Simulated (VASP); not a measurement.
# NaI, band structure: which settings are enough?

NaI, Fm-3m (no. 225), 2 atoms in the cell. TB-mBJ; PAW potentials I, Na_pv (PBE set). VASP 6.6.1.

Wanted: band energies at the path's corners within 0.02 eV; gap on the path within 0.01 eV.

What the run is for: bands; Route: KPOINTS_OPT.

Band energies at the path's corners: the two highest filled and two next bands alone, counted from the valence top.

POSCAR:
```
NaI
1.0
    0.0000000000      3.2364000000      3.2364000000
    3.2364000000      0.0000000000      3.2364000000
    3.2364000000      3.2364000000      0.0000000000
I Na
1 1
Direct
    0.5000000000      0.5000000000      0.5000000000
    0.0000000000      0.0000000000      0.0000000000
```

The series start from Plane-wave cutoff (eV): 300; k-point mesh: 5 × 5 × 5; k points a path segment: 12; Precision mode (PREC): Accurate; Bands in all (NBANDS): 19; Electronic threshold (eV): 1e-6. Each series keeps the choices made before it, and each single choice may use up half of a tolerance. Times cover all steps of a run.

## Plane-wave cutoff (eV)

| Plane-wave cutoff (eV) | Band energies at the path's corners, largest deviation (eV) | Gap on the path (eV) | Time (s) |
|---|---|---|---|
| 210 | 0.133 | 5.644 | 43 |
| 260 | 0.075 | 5.586 | 44 |
| 300 | 0.035 | 5.546 | 76 |
| 340 | 0.029 | 5.540 | 75 |
| 420 | 0.010 | 5.501 | 86 |
| 520 (reference) | 0.000 | 5.511 | 134 |

Chosen: 520; the next looser run is off by more than half of the tolerance, so convergence isn't shown beyond this value.

## k-point mesh

| k-point mesh | Band energies at the path's corners, largest deviation (eV) | Gap on the path (eV) | Time (s) |
|---|---|---|---|
| 2 × 2 × 2 | 0.374 | 5.885 | 98 |
| 3 × 3 × 3 | 0.040 | 5.551 | 106 |
| 4 × 4 × 4 | 0.005 | 5.516 | 124 |
| 5 × 5 × 5 | 0.001 | 5.511 | 134 |
| 6 × 6 × 6 | 0.000 | 5.511 | 168 |
| 8 × 8 × 8 | 0.000 | 5.511 | 238 |
| 9 × 9 × 9 (reference) | 0.000 | 5.511 | 257 |

Chosen: 5 × 5 × 5, the loosest value from which every tighter one stays within half of the tolerance.

## k points a path segment

| k points a path segment | Band energies at the path's corners, largest deviation (eV) | Gap on the path (eV) | Time (s) |
|---|---|---|---|
| 5 | 0.000 | 5.511 | 99 |
| 8 | 0.000 | 5.511 | 125 |
| 12 | 0.000 | 5.511 | 134 |
| 20 | 0.000 | 5.511 | 182 |
| 32 (reference) | 0.000 | 5.511 | 250 |

Chosen: 5.

## Precision mode (PREC)

| Precision mode (PREC) | Band energies at the path's corners, largest deviation (eV) | Gap on the path (eV) | Time (s) |
|---|---|---|---|
| SingleN | 0.439 | 5.951 | 55 |
| Normal | 0.024 | 5.535 | 69 |
| Accurate (reference) | 0.000 | 5.511 | 99 |

Chosen: Accurate; the one before it in the list is off by more than half of the tolerance.

## Bands in all (NBANDS)

| Bands in all (NBANDS) | Band energies at the path's corners, largest deviation (eV) | Gap on the path (eV) | Time (s) |
|---|---|---|---|
| 9 | 0.000 | 5.511 | 62 |
| 10 | 0.000 | 5.511 | 76 |
| 11 | 0.000 | 5.511 | 65 |
| 13 | 0.000 | 5.511 | 69 |
| 19 | 0.000 | 5.511 | 99 |
| 29 (reference) | 0.000 | 5.511 | 116 |

Chosen: 9.

## Electronic threshold (eV)

| Electronic threshold (eV) | Band energies at the path's corners, largest deviation (eV) | Gap on the path (eV) | Time (s) |
|---|---|---|---|
| 0.001 | 0.002 | 5.514 | 40 |
| 0.0001 | 0.000 | 5.511 | 44 |
| 1e-5 | 0.000 | 5.511 | 51 |
| 1e-6 | 0.000 | 5.511 | 62 |
| 1e-7 (reference) | 0.000 | 5.511 | 61 |

Chosen: 0.001.

## All choices together

| Input | Band energies at the path's corners, largest deviation (eV) | Gap on the path (eV) |
|---|---|---|
| the program's defaults (naive) | 0.185 | 5.687 |
| chosen settings | 0.002 | 5.514 |
| reference settings throughout | 0.000 | 5.511 |

The chosen settings stay within the tolerance of the reference run, but the reference itself isn't shown to be converged in: Plane-wave cutoff (eV).

## The input

INCAR.step1:
```
SYSTEM = NaI
ISMEAR   = 0              ! smearing method
SIGMA    = 0.03           ! smearing width, eV
LWAVE    = .True.         ! write WAVECAR
LCHARG   = .False.        ! write CHGCAR
NBANDS   = 9              ! bands
PREC     = Accurate       ! precision mode
LASPH    = .True.         ! aspherical terms in the spheres
LREAL    = .False.        ! projectors in reciprocal space
ALGO     = Normal         ! electronic algorithm
EDIFF    = 0.001          ! SCF threshold, eV
NELM     = 120            ! most SCF steps
GGA_COMPAT= .False.      
ENCUT    = 520            ! plane-wave cutoff, eV
EFERMI   = MIDGAP       
GGA      = PE             ! functional
```

INCAR.step2, as INCAR.step1 but for:
```
- LWAVE = .True.
- GGA = PE
+ METAGGA = MBJ
+ LWAVE = .False.
+ LMIXTAU = .True.
+ ISTART = 1
```

KPOINTS:
```
Automatic mesh
0
Gamma
  5 5 5
  0 0 0
```

KPOINTS_OPT:
```
path GXWKGLUWLK,UX
5
line-mode
reciprocal
 0.0000000000  0.0000000000  0.0000000000  G
 0.5000000000  0.0000000000  0.5000000000  X

 0.5000000000  0.0000000000  0.5000000000  X
 0.5000000000  0.2500000000  0.7500000000  W

 0.5000000000  0.2500000000  0.7500000000  W
 0.3750000000  0.3750000000  0.7500000000  K

 0.3750000000  0.3750000000  0.7500000000  K
 0.0000000000  0.0000000000  0.0000000000  G

 0.0000000000  0.0000000000  0.0000000000  G
 0.5000000000  0.5000000000  0.5000000000  L

 0.5000000000  0.5000000000  0.5000000000  L
 0.6250000000  0.2500000000  0.6250000000  U

 0.6250000000  0.2500000000  0.6250000000  U
 0.5000000000  0.2500000000  0.7500000000  W

 0.5000000000  0.2500000000  0.7500000000  W
 0.5000000000  0.5000000000  0.5000000000  L

 0.5000000000  0.5000000000  0.5000000000  L
 0.3750000000  0.3750000000  0.7500000000  K

 0.6250000000  0.2500000000  0.6250000000  U
 0.5000000000  0.0000000000  0.5000000000  X
```

Commands (each step's output is kept before the next begins):
```
cat potpaw_PBE.64/I/POTCAR potpaw_PBE.64/Na_pv/POTCAR > POTCAR
cp INCAR.step1 INCAR
mpirun -np 1 vasp_std > vasp.out
cp INCAR.step2 INCAR
mpirun -np 1 vasp_std > vasp.out
```

Limits: Spin-orbit coupling is off, though it shifts bands of the heavy elements by a tenth of an eV or more; 5 points a segment give these numbers, but are too few to draw the bands.

The chosen input took VASP 6.6.1 40 s on 1 core (Intel Xeon Platinum 8259CL @ 2.50GHz (Skylake/Cascade Lake)), a shared host.

## An input that fails: mixing far too strong

VASP's message: ERROR FEXCP: supplied Exchange-correletion table is too small, maximal index : 3879.

Changes against the starting input:
```
- NELM = 120
+ NELM = 54
+ IMIX = 1
+ AMIX = 2.5
+ BMIX = 0.0001
```
